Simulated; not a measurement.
## Structure optimisation: titanium, fcc

Theory: DFT, PBE, plane waves (420 eV) with PAW, scalar-relativistic.

k-point mesh 13×13×13, Fermi-Dirac smearing 0.05 eV, starting moments 1.00 μB. Cell and atoms relax.

Starting structure:

```
Ti
1.0
     0.00000    2.06683    2.06683
     2.06683    0.00000    2.06683
     2.06683    2.06683    0.00000
Ti
1
Cartesian
  0.0000 0.0000 0.0000
```

What cell does the relaxation end in?

Fm-3m with a = 4.112 Å; 17.38 Å³ per atom against 17.66 at the start (-1.6 %).

How much energy does the relaxation gain?

1.5 meV per atom.

Which magnetic state does it end in?

non-magnetic.

Cost: a run of the PBE relaxation behind this needed 4 s (wall time) on 2 threads of Arm Neoverse V2, with a peak memory of 0.28 GiB. The host was shared, so the time is rough. The program was a development build.
